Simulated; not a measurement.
Relaxed sheet of GdGe$_{2}$:

```
CELL_PARAMETERS angstrom
3.94491 0.00000 0.00000
-1.97246 3.41639 0.00000
0.00000 0.00000 30.00000
ATOMIC_POSITIONS crystal
Gd 0.00000 0.00000 0.57383
Ge 0.33333 0.66667 0.51576
Ge 0.66667 0.33333 0.47708
```

These are results of an electronic-structure code, DFT PBE+U+D3(BJ), scalar-relativistic, plane waves, PAW, not measurements. Settings: cutoff 420 eV, Γ-centred mesh 12×12×1 on the computed 3-atom cell, Gaussian smearing of 0.01 eV; U_eff Gd 6.00 eV on the f shells (Löwdin-orthogonalised atomic orbitals); collinear spin with starting moments 8.0 0.0 0.0 μB. The sheet is isolated along c (Coulomb cut-off).

Atoms relax at each strain; gaps are the least on the k mesh and, where one was run, the band path; stress is positive in compression. Unstrained, the thickness is 2.903 Å; its gap was read on the k mesh alone and doesn't compare with the rows, so it is left out.

(1) How does it respond to biaxial strain?

The state reached may not be the lowest one. Spin-orbit coupling is left out, which matters for the bands of heavy elements. The sheet is a generated trial structure of the MX2ene type, which may not exist. Gaps are read on the k points sampled, so a band crossing between them can be missed.

## Answers

(1) 
| strain (%) | ΔE (meV/cell) | σxx (N/m) | σyy (N/m) | gap | thickness (Å) |
| --- | --- | --- | --- | --- | --- |
| -4 | 100.7 | 3.29 | 3.29 | 0.10 eV | 2.998 |
| -2 | 23.8 | 1.48 | 1.48 | 0.16 eV | 2.945 |
| +2 | 19.6 | -1.09 | -1.09 | 0.16 eV | 2.869 |
| +4 | 72.4 | -1.92 | -1.92 | 0.15 eV | 2.829 |
| +7 | 201.6 | -2.87 | -2.87 | 0.11 eV | 2.726 |

The stresses at ±2 % give slopes of 64 (xx) and 64 N/m (yy), which are C11 + C12 and C22 + C12 of the sheet. The energy agrees: (ΔE₊ + ΔE₋)/(ε²·A) with A = 13.48 Å² is 129 N/m, against their sum of 129 N/m. Compression by 2 % costs more than stretching (24 against 20 meV), the usual anharmonicity of bonds.

Wall times with 3 atoms in the input, where recorded: PBE+U+D3(BJ) cell relaxation, 67 s; PBE+U+D3(BJ) relaxation (5 runs), 78 s to 3 min each. They ran on 4 threads of Arm Neoverse V1. Launch command: `dft run input.yaml --threads 4 --pin off --max-ram 10240MiB --backend cpu --events-out ev --progress --plain --runs-dir out`. This isn't a like-for-like benchmark. The hosts were shared, and the program was a development build.
